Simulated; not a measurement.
Yb vacancy in YbNi2

All numbers are calculated (PBEsol, no spin polarisation, no spin-orbit coupling; PAW set soft_2, 420 eV, k-mesh 3×3×3), not measured.

The relaxed host crystal (no gap at this level of theory):

```xyz
6
Lattice="0.0000 3.4997 3.4997 3.4997 0.0000 3.4997 3.4997 3.4997 0.0000" Properties=species:S:1:pos:R:3 pbc="T T T"
Yb    5.2495    5.2495    5.2495
Yb    3.4997    3.4997    3.4997
Ni    0.8749    0.8749    0.8749
Ni    0.8749    2.6247    2.6247
Ni    2.6247    0.8749    2.6247
Ni    2.6247    2.6247    0.8749
```

Supercell of 24 atoms, rows of the matrix [[-1,1,1],[-1,1,-1],[-1,-1,1]] times the cell vectors; Yb vacancy at (0.750, 0.750, 0.750) in fractions of the cell above. Atoms are relaxed at the host's cell, from a start shaken by 0.05 Å near the defect. The cell loses 1 of its 8 Yb, so this is a heavily defective crystal.

Distances from the empty Yb site (Å), by shell of the perfect crystal:

```
shell  perfect crystal  relaxed, charge 0
12 Ni             2.90               2.99
 4 Yb             3.03               2.62
```

```json
{"charge": "0", "gap of the cell on the mesh (eV)": "0.00"}
```

Formation energy of the neutral defect: 2.01 eV, taking atoms from and to the elements' standard states (no corrections for gases), so it belongs to those chemical potentials alone.

Caveats: 4f shell without a U, which puts 4f levels too near the Fermi level; a metal with Cr, Mn, Fe, Co or Ni was run without spin, and may be magnetic; small supercell, so energies and levels can be off by tenths of an eV; one random start near the defect, so other minima are possible.

Wall time of the runs, where recorded: PBEsol single point (24 atoms), 6.2 s; PBEsol cell relaxation (6 atoms), 13 s; PBEsol relaxation (23 atoms), 5.2 min. They ran on 8 threads of Arm Neoverse V1. Launch command: `dft run input.yaml --threads 8 --pin off --max-ram 14336MiB --backend cpu --events-out ev --progress --plain --runs-dir out`. The times give a sense of scale, and aren't a controlled comparison. The machines were shared, so the times are rough. The program was a development build.
